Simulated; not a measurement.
**Is this AlH3 structure stable?**

It was reached by relaxing an invented guess, and it needn't be the stable form of this composition.

Computed with DFT PBE, scalar-relativistic, plane waves, PAW. Settings of the last relaxation (16-atom cell): 420 eV, 6×6×4 k points, Gaussian smearing of 0.02 eV, no spin polarisation.

Space group P1 (No. 1). a = 4.366 Å, b = 4.513 Å, c = 6.914 Å, α = 91.10°, β = 90.12°, γ = 91.15°
```csv
atom,site,symmetry,x,y,z
Al,1a,1,0.2487,0.7407,0.4106
Al,1a,1,0.7516,0.2500,0.5875
Al,1a,1,0.9874,0.5058,0.9955
Al,1a,1,0.5094,0.0012,0.9975
H,1a,1,0.0942,0.4738,0.5577
H,1a,1,0.9151,0.9790,0.4398
H,1a,1,0.5839,0.5027,0.4381
H,1a,1,0.4105,0.0080,0.5578
H,1a,1,0.1420,0.4954,0.2257
H,1a,1,0.3598,0.9719,0.2257
H,1a,1,0.7724,0.5112,0.7839
H,1a,1,0.7256,0.0195,0.7870
H,1a,1,0.6897,0.3059,0.0900
H,1a,1,0.8137,0.8107,0.0819
H,1a,1,0.2021,0.2117,0.9158
H,1a,1,0.2939,0.7126,0.9056
```

Energies over the elements count from the elements' standard structures at the same level (H₂ as a molecule), with no fitted energy shifts.

Task: These tests were run: energy against the elements; phonons at Γ. What do they show?

Result:

```json
{"test": "energy against the elements", "result": "+0.067 eV/atom"}
{"test": "phonons at Γ", "result": "lowest optical mode 80 cm⁻¹"}
```

It fails one test: energy against the elements. It may still be a metastable minimum.

With hydrogen, zero-point motion can shift formation energies by some tens of meV/atom. The run for the phonons used a 6×6×4 k mesh.

Wall time of the runs, where recorded: PBE single point (16 atoms), 9.1 s; PBE cell relaxation (16 atoms), 2.6 min; PBE phonon run, 15 min. They ran on one thread of Arm Neoverse V1. Launch command: `dft run input.yaml --threads 1 --pin off --max-ram 2560MiB --backend cpu --events-out ev --progress --plain --runs-dir out`. The times give a sense of scale, and aren't a controlled comparison. The hosts were shared, and the program was a development build.
